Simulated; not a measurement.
The calculation used DFT PBE, scalar-relativistic, plane waves, PAW. Cutoff 420 eV, Γ-centred meshes of about 0.25 Å⁻¹ or finer for metals and 0.3 Å⁻¹ for insulators (2π included), Gaussian smearing. No spin polarisation.

Relaxed structures of Mg₅Te₃, with energies over the first row. Coordination counts Te atoms around Mg (those within 1.25 times the shortest such distance or 1.15 times the sum of covalent radii, 1.27 where that leaves under three; a plus sign parts nearer from farther groups; the shortest distance is added where it exceeds 1.18 times the sum of covalent radii; a slash parts the counts of unlike sites).

| # | form | sites | V (Å³/atom) | coordination | ΔE (meV/atom) |
| --- | --- | --- | --- | --- | --- |
| 1 | I4/mcm | Mg 4c, 16l; Te 8h, 4a | 25.2 | Mg 5/6 | 0 |
| 2 | Pmmm | Mg 1c, 1a, 1f, 2r; Te 2s, 1h | 25.3 | Mg 4/6 | 82 |
| 3 | Pm-3m | Mg 3c, 1a, 1b; Te 3d | 27.3 | Mg 4/6/12 from 4.3 Å | 84 |
| 4 | P4/mmm | Mg 2g, 2g, 1c; Te 2h, 1d | 25.4 | Mg 2/4/4+4 | 116 |

A further structure, relaxed alike:

```cif
data_structure
_symmetry_space_group_name_H-M 'P-3m1'
_symmetry_Int_Tables_number 164
_cell_length_a 4.1389
_cell_length_b 4.1389
_cell_length_c 15.1381
_cell_angle_alpha 90.000
_cell_angle_beta 90.000
_cell_angle_gamma 120.000
_cell_volume 224.58
loop_
_atom_site_label
_atom_site_type_symbol
_atom_site_symmetry_multiplicity
_atom_site_Wyckoff_symbol
_atom_site_fract_x
_atom_site_fract_y
_atom_site_fract_z
_atom_site_occupancy
Mg1 Mg 2 d 0.66667 0.33333 0.65471 1
Mg2 Mg 1 b 0.00000 0.00000 0.50000 1
Mg3 Mg 2 d 0.33333 0.66667 0.11503 1
Te1 Te 2 d 0.33333 0.66667 0.76850 1
Te2 Te 1 a 0.00000 0.00000 0.00000 1
```

Question: Where does it fall in the ranking, and at what energy?

Answer: It is the lowest, 21 meV/atom below row 1, with space group P-3m1 (No. 164) and 28.1 Å³/atom. Counting Te atoms around Mg, this cell has Mg 3/6/6 from 4.7 Å and row 1 has Mg 5/6. Around Mg on a site of symmetry 3m lie 3 Te at 2.95 Å and 4 Mg at 3.35–3.49 Å; around Mg on a site of symmetry -3m lie 6 Mg at 3.35 Å; Mg on a second site of symmetry 3m is surrounded by 6 Te at 2.96–2.97 Å and 1 Mg at 3.49 Å; Te on a site of symmetry 3m is surrounded by 6 Mg at 2.95–2.97 Å; 1 more site not described.

The k mesh leaves some 4 meV/atom of noise in the energy of each metallic cell. Spin–orbit coupling, which can matter for Te, is left out. The further cell has imaginary phonons (to 53i cm⁻¹), so it is a saddle point at this level. A kick in its own cell came back all the same. Other cells relaxed within their symmetry can be saddle points. Some types were kept out of the candidates beforehand, so the set may lack a known form.

Wall-clock times, where recorded: PBE cell relaxation (5 runs, 8 to 16 atoms), 24 s to 3 min each on one thread; PBE phonon run, 9 min on 3 threads. They ran on Intel Xeon 6975P-C (Granite Rapids). Launch command of the longest: `dft run input.yaml --threads 3 --pin off --max-ram 7680MiB --backend cpu --events-out ev --progress --plain --runs-dir out`. The times give a sense of scale, and aren't a controlled comparison. The hosts were shared, so the times are rough. The program was a development build.
